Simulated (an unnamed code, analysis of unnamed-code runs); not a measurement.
# Migration in SnO2 (P4_2/mnm): Be_i hop between interstitial places, charge 0, part 4 of 5

How high is the barrier when Be changes place in SnO2 (P4_2/mnm)? The case: Be_i hop between interstitial places, charge 0, in a cell of 72 host atoms with 1 Be put in.

unnamed code; plane-wave PAW DFT, PBEsol; nudged elastic band between two relaxed defect structures; PAW set soft_1.

So far: Set-up; Relaxation of the start point, charge 0; Relaxation of the end point, charge 0; Nudged elastic band, charge 0.

## (4) Nudged elastic band, charge 0 (continued)

Track of the atom that was set to move:

```csv
image,x (Å),y (Å),z (Å),nearest neighbour,distance (Å)
0,0.003,2.388,7.227,O,1.65
1,0.07,2.511,6.948,O,1.61
2,0.186,2.691,6.645,O,1.59
3,0.221,2.745,6.267,O,1.593
4,0.133,2.613,6.026,O,1.591
5,0.042,2.469,5.805,O,1.622
6,0,2.384,5.609,O,1.648
```

The band met its tolerance of 0.04 eV/Å after 12 iterations, with image 3 on top (the start counts as 0). Be73, which moves farthest between the ends, has 4 O at 1.65 Å nearest at the start and 3 O at 1.59 to 1.68 Å at the top.

## (5) Single point at the start point, PBEsol, denser k-mesh

Three single points on a mesh of more k-points (start, top, end) test the sampling. The start is shown; top and end are run alike.

This step: plane-wave PAW DFT, PBEsol; single point of a defect supercell on a structure of the PBEsol path; PAW set soft_1.

Input file q0.start.mesh/input.yaml:

```yaml
crystal:
  lattice:
    - [9.53562392, 0.0, 0.0]
    - [0.0, 9.53562392, 0.0]
    - [0.0, 0.0, 9.63570775]
  atoms:
    - { symbol: Sn, position: [0.24998743, 0.25077032, 0.16869137] }
    - { symbol: Sn, position: [0.00406232, 0.00233193, -0.00041702] }
[... 4 atom lines left out ...]
    - { symbol: Sn, position: [0.24803748, 0.25417355, 0.49990814] }
[... 1 atom line left out ...]
    - { symbol: O, position: [0.09635285, 0.40809095, 0.50116081] }
[... 4 atom lines left out ...]
    - { symbol: Sn, position: [0.00231747, -0.01635607, 0.66072096] }
    - { symbol: O, position: [0.0832471, 0.38191864, 0.82576738] }
[... 1 atom line left out ...]
    - { symbol: O, position: [0.13138922, 0.16763212, 0.67353646] }
[... 14 atom lines left out ...]
    - { symbol: Sn, position: [-0.00205206, 0.51703196, 0.66060327] }
[... 10 atom lines left out ...]
    - { symbol: Sn, position: [0.75217951, 0.24621675, 0.49980305] }
[... 2 atom lines left out ...]
    - { symbol: O, position: [0.90381095, 0.09228218, 0.50116927] }
[... 2 atom lines left out ...]
    - { symbol: Sn, position: [0.73340937, 0.24811362, 0.83868605] }
[... 2 atom lines left out ...]
    - { symbol: O, position: [0.91740127, 0.11864153, 0.82560729] }
[... 1 atom line left out ...]
    - { symbol: O, position: [0.86881312, 0.33289878, 0.67441354] }
[... 18 atom lines left out ...]
    - { symbol: Be, position: [0.00031505, 0.25046669, 0.75005417] }
basis:
  ecutwfc: 420
  xc_grid: 2
hamiltonian:
  xc: pbesol
  pseudopotentials: { kind: paw, paw: { folder: soft_1 }, xc_functional: pbe }
kpoints:
  mp_grid: { grid: [2, 2, 2], shift: [0.5, 0.5, 0.5] }
scf:
  occupations: { method: fixed }
  max_iter: 100
output:
  forces: true
  eigenvalues: true
checkpoint:
  write: "../q0.start.mesh.run"
  compress: false
  write_wavefunctions: false
  write_every: 100000
```

Run with:

```sh
$ dft run input.yaml --threads 4 --pin off --max-ram 8478MiB --backend cpu --events-out ev --progress --plain --runs-dir out
```

Numbers of over 12 decimals in the logs are rounded to 6 here.

The log of the run:

```text
[...]
Crystal: 73 atoms, lattice volume = 876.157 Å³
Basis set: ecut = 420 eV, 17081 PW (Γ), exchange–correlation on 128×128×144 points (8 copies of the dense FFT grid, shifted against one another)
Bands: 386, of which v1, the nominal top of the filled ones, is band 313 counted from 1 (312 counted from 0)
Symmetry: 1 space group operations
[...]
k-points: 4 of 8 (time reversal used)
[...]
SCF iter   1: F=—  HF=-169818.124598 eV  |F-HF|=—  |Δ(HF+E_count)|=         —  Δρ=6.85e-2  dr2=3.10e1  ethr=3.10e-3  ⟨swp⟩=4.0  Hψ=5285  notcnv=0  defer=284
[...]
SCF iter   3: F=—  HF=-169811.072478 eV  |F-HF|=—  |Δ(HF+E_count)|=   8.36e-1  Δρ=1.02e-2  dr2=8.90e-1  ethr=8.96e-4  ⟨swp⟩=3.0  Hψ=2532  notcnv=0  defer=188
[...]
Fermi energy:    11.250896 eV
[...]
--- Forces (eV/Å), atoms counted from 1 ---
  atom   1  Sn     0.00117655    -0.00059324    -0.00257801
  atom   2  Sn     0.00491479     0.00552703    -0.00187775
  [... 6 atoms left out ...]
  atom   9  O      0.00780189    -0.00403773     0.00444433
  [... 4 atoms left out ...]
  atom  14  Sn     0.00197681     0.00127161    -0.01300053
  atom  15  O     -0.00952038    -0.01671968    -0.02119521
  [... 1 atom left out ...]
  atom  17  O      0.01874478     0.01014887     0.03872711
  [... 14 atoms left out ...]
  atom  32  Sn    -0.00172959    -0.01436056     0.00662629
  [... 10 atoms left out ...]
  atom  43  Sn    -0.00292593     0.00072759     0.00237526
  [... 2 atoms left out ...]
  atom  46  O     -0.01186540     0.01265796     0.00109365
  [... 5 atoms left out ...]
  atom  52  O      0.00048278     0.01843641     0.00114512
  [... 1 atom left out ...]
  atom  54  O     -0.01531326     0.01393010    -0.04600100
  [... 18 atoms left out ...]
  atom  73  Be    -0.00037031    -0.02149738    -0.00146180
  max |Σ_I F_I| component: 1.51e-6 eV/Å
--- Band table (eV) ---
[...]
[... further k-points left out ...]
[key lines of the parts left out:]
SCF converged after 11 iterations
Free energy (F): -169810.997546 eV
```

It took 86 s on 4 threads of Arm Neoverse V2, shared host; peak memory 5.5 GiB; 5.7 min of CPU time.

Read from the output:

```
free energy : -169810.9975 eV
```

## (6) Single point at the end point, PBEsol, denser k-mesh

The same for the end of the band.

This step: plane-wave PAW DFT, PBEsol; single point of a defect supercell on a structure of the PBEsol path; PAW set soft_1.

Input file q0.end.mesh/input.yaml:

```yaml
crystal:
  lattice:
    - [9.53562392, 0.0, 0.0]
    - [0.0, 9.53562392, 0.0]
    - [0.0, 0.0, 9.63570775]
  atoms:
    - { symbol: Sn, position: [0.2499423, 0.25077424, 0.16341615] }
    - { symbol: Sn, position: [0.00068449, 0.00045635, 0.0015299] }
[... 6 atom lines left out ...]
    - { symbol: O, position: [0.08292076, 0.38183993, 0.50648674] }
[... 3 atom lines left out ...]
    - { symbol: Sn, position: [0.24819055, 0.25428034, 0.83234929] }
    - { symbol: Sn, position: [0.00232022, -0.01640367, 0.67158743] }
    - { symbol: O, position: [0.0967394, 0.40845459, 0.83111901] }
[... 1 atom line left out ...]
    - { symbol: O, position: [0.1313388, 0.16768382, 0.65780001] }
[... 14 atom lines left out ...]
    - { symbol: Sn, position: [-0.00199024, 0.51669627, 0.67147922] }
[... 10 atom lines left out ...]
    - { symbol: Sn, position: [0.73330729, 0.24802016, 0.4932343] }
[... 2 atom lines left out ...]
    - { symbol: O, position: [0.91706166, 0.11856838, 0.50631561] }
[... 2 atom lines left out ...]
    - { symbol: Sn, position: [0.75221435, 0.24631519, 0.83229803] }
[... 2 atom lines left out ...]
    - { symbol: O, position: [0.90377636, 0.09221832, 0.8310951] }
[... 1 atom line left out ...]
    - { symbol: O, position: [0.86908951, 0.33273454, 0.6586867] }
[... 18 atom lines left out ...]
    - { symbol: Be, position: [-3.321e-05, 0.24998546, 0.58212185] }
basis:
  ecutwfc: 420
  xc_grid: 2
hamiltonian:
  xc: pbesol
  pseudopotentials: { kind: paw, paw: { folder: soft_1 }, xc_functional: pbe }
kpoints:
  mp_grid: { grid: [2, 2, 2], shift: [0.5, 0.5, 0.5] }
scf:
  occupations: { method: fixed }
  max_iter: 100
output:
  forces: true
  eigenvalues: true
checkpoint:
  write: "../q0.end.mesh.run"
  compress: false
  write_wavefunctions: false
  write_every: 100000
```

The log of the run:

```text
Engine: dft, aarch64-unknown-linux-gnu
Pseudopotentials: kind: paw
Pseudopotential: Sn, paw, valence charge 14, recommended cutoff 420 eV (normal), soft_1/Sn.paw
Pseudopotential: O, paw, valence charge 6, recommended cutoff 420 eV (normal), soft_1/O.paw
Pseudopotential: Be, paw, valence charge 2, recommended cutoff 420 eV (normal), soft_1/Be.paw
Functional definition: PBEsol
  exchange = pbesol_x
  correlation = pbesol_c
Crystal: 73 atoms, lattice volume = 876.157 Å³
Basis set: ecut = 420 eV, 17081 PW (Γ), exchange–correlation on 128×128×144 points (8 copies of the dense FFT grid, shifted against one another)
Bands: 386, of which v1, the nominal top of the filled ones, is band 313 counted from 1 (312 counted from 0)
Symmetry: 1 space group operations
Space group: P1 (ITA 1), of the structure as read, at distance tolerance 9.6e-5 Å
k-points: 4 of 8 (time reversal used)
Non-local potential: Sn, projectors of the file, l = 0: 2, l = 1: 2, l = 2: 2, l = 3: 1
Non-local potential: O, projectors of the file, l = 0: 2, l = 1: 2, l = 2: 1
[...]
automatic band count: iteration 3 solves 363 bands in place of 386: the levels show a gap, and the empty bands left out lie too high to hold charge; the band table lists the bands solved (type scf.n_extra_bands for more)
SCF iter   4: F=—  HF=-169810.975713 eV  |F-HF|=—  |Δ(HF+E_count)|=   9.65e-2  Δρ=2.28e-3  dr2=3.45e-2  ethr=1.42e-4  ⟨swp⟩=2.0  Hψ=2008  notcnv=0  defer=192
SCF iter   5: F=—  HF=-169810.993915 eV  |F-HF|=—  |Δ(HF+E_count)|=   1.82e-2  Δρ=1.02e-3  dr2=7.28e-3  ethr=5.51e-6  ⟨swp⟩=2.0  Hψ=2048  notcnv=0  defer=192
SCF iter   6: F=—  HF=-169810.996115 eV  |F-HF|=—  |Δ(HF+E_count)|=   2.20e-3  Δρ=5.76e-4  dr2=2.36e-3  ethr=1.16e-6  ⟨swp⟩=2.0  Hψ=2048  notcnv=0  defer=192
SCF iter   7: F=—  HF=-169810.996195 eV  |F-HF|=—  |Δ(HF+E_count)|=   8.04e-5  Δρ=1.14e-4  dr2=1.08e-4  ethr=3.77e-7  ⟨swp⟩=2.0  Hψ=2040  notcnv=0  defer=192
SCF iter   8: F=—  HF=-169810.996219 eV  |F-HF|=—  |Δ(HF+E_count)|=   2.43e-5  Δρ=8.29e-5  dr2=5.08e-5  ethr=1.72e-8  ⟨swp⟩=2.0  Hψ=2040  notcnv=0  defer=184
SCF iter   9: F=—  HF=-169810.997324 eV  |F-HF|=—  |Δ(HF+E_count)|=   1.10e-3  Δρ=1.14e-5  dr2=1.13e-6  ethr=8.12e-9  ⟨swp⟩=2.0  Hψ=1942  notcnv=0  defer=184
SCF iter  10: F=—  HF=-169810.997325 eV  |F-HF|=—  |Δ(HF+E_count)|=   1.04e-6  Δρ=8.71e-6  dr2=5.55e-7  ethr=1.80e-10  ⟨swp⟩=2.0  Hψ=2040  notcnv=0  defer=184
```

The job ended after 72 s (4 threads; peak memory 5.4 GiB).

Residual by cycle:

cycle, log10 residual and a bar from the least value:
```
        1        1.5 ##############################
        2        0.7 ###########################
        3       -0.1 ########################
        4       -1.5 ###################
        5       -2.1 ################
        6       -2.6 ##############
        7       -4.0 #########
        8       -4.3 ########
        9       -5.9 #
       10       -6.3
```

The run was cut off at its time limit.

After 10 cycles the residual stands at 5.5e-7.

## (7) Single point at the start point, r2SCAN

Three single points with a meta-GGA, at its higher cutoff of 500 eV, show what it does to the barrier on the path found. The start is shown; top and end are run alike.

This step: plane-wave PAW DFT, r2SCAN; single point of a defect supercell on a structure of the PBEsol path; PAW set soft_1.

Input file q0.start.r2scan/input.yaml:

```yaml
crystal:
  lattice:
    - [9.53562392, 0.0, 0.0]
    - [0.0, 9.53562392, 0.0]
    - [0.0, 0.0, 9.63570775]
  atoms:
    - { symbol: Sn, position: [0.24998743, 0.25077032, 0.16869137] }
    - { symbol: Sn, position: [0.00406232, 0.00233193, -0.00041702] }
[... 4 atom lines left out ...]
    - { symbol: Sn, position: [0.24803748, 0.25417355, 0.49990814] }
[... 1 atom line left out ...]
    - { symbol: O, position: [0.09635285, 0.40809095, 0.50116081] }
[... 4 atom lines left out ...]
    - { symbol: Sn, position: [0.00231747, -0.01635607, 0.66072096] }
    - { symbol: O, position: [0.0832471, 0.38191864, 0.82576738] }
[... 1 atom line left out ...]
    - { symbol: O, position: [0.13138922, 0.16763212, 0.67353646] }
[... 14 atom lines left out ...]
    - { symbol: Sn, position: [-0.00205206, 0.51703196, 0.66060327] }
[... 10 atom lines left out ...]
    - { symbol: Sn, position: [0.75217951, 0.24621675, 0.49980305] }
[... 2 atom lines left out ...]
    - { symbol: O, position: [0.90381095, 0.09228218, 0.50116927] }
[... 2 atom lines left out ...]
    - { symbol: Sn, position: [0.73340937, 0.24811362, 0.83868605] }
[... 2 atom lines left out ...]
    - { symbol: O, position: [0.91740127, 0.11864153, 0.82560729] }
[... 1 atom line left out ...]
    - { symbol: O, position: [0.86881312, 0.33289878, 0.67441354] }
[... 18 atom lines left out ...]
    - { symbol: Be, position: [0.00031505, 0.25046669, 0.75005417] }
basis:
  ecutwfc: 500
  xc_grid: 2
hamiltonian:
  xc: r2scan
  pseudopotentials: { kind: paw, paw: { folder: soft_1 } }
kpoints:
  mp_grid: { grid: [1, 1, 1], shift: [0.25, 0.25, 0.25] }
scf:
  occupations: { method: fixed }
  max_iter: 100
output:
  forces: true
  eigenvalues: true
checkpoint:
  write: "../q0.start.r2scan.run"
  compress: false
  write_wavefunctions: false
  write_every: 100000
```

The log of the run:

```text
[... repeated set-up lines and file paths are left out, and long positions are rounded to six places ...]
Engine: dft, aarch64-unknown-linux-gnu
Pseudopotentials: kind: paw
Pseudopotential: Sn, paw, valence charge 14, recommended cutoff 500 eV (meta_gga), soft_1/Sn.paw
Pseudopotential: O, paw, valence charge 6, recommended cutoff 500 eV (meta_gga), soft_1/O.paw
Pseudopotential: Be, paw, valence charge 2, recommended cutoff 500 eV (meta_gga), soft_1/Be.paw
Functional definition: r2SCAN
  parameter k0 = 0.174
  parameter k1 = 0.065
  parameter a1 = 4.9479
  exchange = r2scan_x(k0 = k0, k1 = k1, a1 = a1)
  correlation = r2scan_c
Crystal: 73 atoms, lattice volume = 876.157 Å³
Basis set: ecut = 500 eV, 22255 PW (Γ), exchange–correlation on 144×144×144 points (8 copies of the dense FFT grid, shifted against one another)
Bands: 386, of which v1, the nominal top of the filled ones, is band 313 counted from 1 (312 counted from 0)
Symmetry: 1 space group operations
[...]
atom   1  Sn    -0.00034455     0.00207822     0.00182317
  atom   2  Sn     0.00728971    -0.00585076     0.02486547
  [... 6 atoms left out ...]
  atom   9  O      0.02397059    -0.00878289    -0.00579394
  [... 4 atoms left out ...]
  atom  14  Sn    -0.01165610     0.00674491    -0.02221126
  atom  15  O      0.01519232    -0.02733654    -0.01332248
  [... 1 atom left out ...]
  atom  17  O     -0.02036697    -0.01448177     0.01045851
  [... 14 atoms left out ...]
  atom  32  Sn     0.01460355    -0.00848078    -0.02263731
  [... 10 atoms left out ...]
  atom  43  Sn    -0.01002307    -0.00574701    -0.02769402
  [... 2 atoms left out ...]
  atom  46  O     -0.02531558     0.00987200    -0.00531234
  [... 5 atoms left out ...]
  atom  52  O     -0.02016950     0.02037806    -0.00902106
  [... 1 atom left out ...]
  atom  54  O      0.02013080     0.01642012     0.01252878
  [... 18 atoms left out ...]
  atom  73  Be    -0.00105217     0.00117204    -0.00613570
  max |Σ_I F_I| component: 1.13e-3 eV/Å
--- Band table (eV) ---
  k-point 0: bands = ["-12.6950", "-12.6679", "-12.6645", "-12.6096", [... 355 left out ...] "18.7024", "18.7718", "18.8150", "19.2041"]
[key lines of the parts left out:]
SCF converged after 10 iterations
Free energy (F): -172325.114912 eV
Fermi energy:    11.642247 eV
```

Run time: 33 s. Hardware: 4 threads; peak memory 2.5 GiB.

The run was cut off at the time limit after its SCF loop had closed; no result of it is taken.

## (8) Single point at the top of the path, r2SCAN

The same for the top of the band.

This step: plane-wave PAW DFT, r2SCAN; single point of a defect supercell on a structure of the PBEsol path; PAW set soft_1.

Input file q0.top.r2scan/input.yaml:

```yaml
crystal:
  lattice:
    - [9.53562392, 0.0, 0.0]
    - [0.0, 9.53562392, 0.0]
    - [0.0, 0.0, 9.63570775]
  atoms:
    - { symbol: Sn, position: [0.24952118, 0.24884589, 0.1657136] }
    - { symbol: Sn, position: [0.00075882, 0.00020636, -2.769e-05] }
[... 6 atom lines left out ...]
    - { symbol: O, position: [0.08422797, 0.38953437, 0.52142125] }
[... 3 atom lines left out ...]
    - { symbol: Sn, position: [0.25506419, 0.2535334, 0.83562804] }
    - { symbol: Sn, position: [-0.00118406, -0.01410963, 0.66706749] }
    - { symbol: O, position: [0.08525237, 0.3950177, 0.8125429] }
[... 1 atom line left out ...]
    - { symbol: O, position: [0.13470022, 0.16442219, 0.66461558] }
[... 14 atom lines left out ...]
    - { symbol: Sn, position: [-0.01045201, 0.53990502, 0.66842569] }
[... 10 atom lines left out ...]
    - { symbol: Sn, position: [0.7455173, 0.245603, 0.49689712] }
[... 2 atom lines left out ...]
    - { symbol: O, position: [0.90551464, 0.09800948, 0.50432334] }
[... 2 atom lines left out ...]
    - { symbol: Sn, position: [0.74848763, 0.24586564, 0.83472853] }
[... 2 atom lines left out ...]
    - { symbol: O, position: [0.90301382, 0.09383494, 0.82965168] }
[... 1 atom line left out ...]
    - { symbol: O, position: [0.8636146, 0.33757297, 0.66520641] }
[... 18 atom lines left out ...]
    - { symbol: Be, position: [0.02312541, 0.2878999, 0.65039058] }
basis:
  ecutwfc: 500
  xc_grid: 2
hamiltonian:
  xc: r2scan
  pseudopotentials: { kind: paw, paw: { folder: soft_1 } }
kpoints:
  mp_grid: { grid: [1, 1, 1], shift: [0.25, 0.25, 0.25] }
scf:
  occupations: { method: fixed }
  max_iter: 100
output:
  forces: true
  eigenvalues: true
checkpoint:
  write: "../q0.top.r2scan.run"
  compress: false
  write_wavefunctions: false
  write_every: 100000
```

The log of the run:

```text
[... repeated set-up lines and file paths are left out, and long positions are rounded to six places ...]
Engine: dft, aarch64-unknown-linux-gnu
Pseudopotentials: kind: paw
Pseudopotential: Sn, paw, valence charge 14, recommended cutoff 500 eV (meta_gga), soft_1/Sn.paw
Pseudopotential: O, paw, valence charge 6, recommended cutoff 500 eV (meta_gga), soft_1/O.paw
Pseudopotential: Be, paw, valence charge 2, recommended cutoff 500 eV (meta_gga), soft_1/Be.paw
Functional definition: r2SCAN
  parameter k0 = 0.174
  parameter k1 = 0.065
  parameter a1 = 4.9479
  exchange = r2scan_x(k0 = k0, k1 = k1, a1 = a1)
  correlation = r2scan_c
Crystal: 73 atoms, lattice volume = 876.157 Å³
Basis set: ecut = 500 eV, 22255 PW (Γ), exchange–correlation on 144×144×144 points (8 copies of the dense FFT grid, shifted against one another)
Bands: 386, of which v1, the nominal top of the filled ones, is band 313 counted from 1 (312 counted from 0)
Symmetry: 1 space group operations
[...]
atom   1  Sn    -0.00081200     0.01015230     0.00117658
  atom   2  Sn     0.00009372     0.00243227     0.00895221
  [... 6 atoms left out ...]
  atom   9  O      0.02895505    -0.02483220     0.03678955
  [... 4 atoms left out ...]
  atom  14  Sn    -0.00889006    -0.01095930    -0.00172970
  atom  15  O      0.05765176     0.00990227     0.00805806
  [... 1 atom left out ...]
  atom  17  O     -0.08459676     0.07269429    -0.00952964
  [... 14 atoms left out ...]
  atom  32  Sn     0.04411139    -0.01388138     0.00743664
  [... 13 atoms left out ...]
  atom  46  O     -0.05299480    -0.01835071    -0.00887569
  [... 2 atoms left out ...]
  atom  49  Sn    -0.00847337    -0.00088268     0.02358153
  [... 2 atoms left out ...]
  atom  52  O     -0.03614833     0.00474103     0.00209074
  [... 1 atom left out ...]
  atom  54  O      0.06164971    -0.06785043    -0.00956252
  [... 18 atoms left out ...]
  atom  73  Be     0.04426969     0.02076378    -0.02006015
  max |Σ_I F_I| component: 2.08e-3 eV/Å
--- Band table (eV) ---
  k-point 0: bands = ["-12.8064", "-12.7553", "-12.6265", "-12.6099", [... 355 left out ...] "18.6855", "18.7499", "18.8296", "19.2078"]
[key lines of the parts left out:]
SCF converged after 10 iterations
Free energy (F): -172324.350009 eV
Fermi energy:    11.630378 eV
```

It took 31 s on 4 threads; peak memory 2.5 GiB.

The run was cut off at the time limit after its SCF loop had closed; no result of it is taken.

[end of part 4 of 5]

[Logs are printed without paths, hosts, clocks, repeated set-up lines and the standing remarks that a program may print on its own settings, such as how far it seeks lower states.]

[Hosts, paths, dates, database ids (printed as entryN), source tags and the programs' standing remarks are cut or masked in the printed files.]
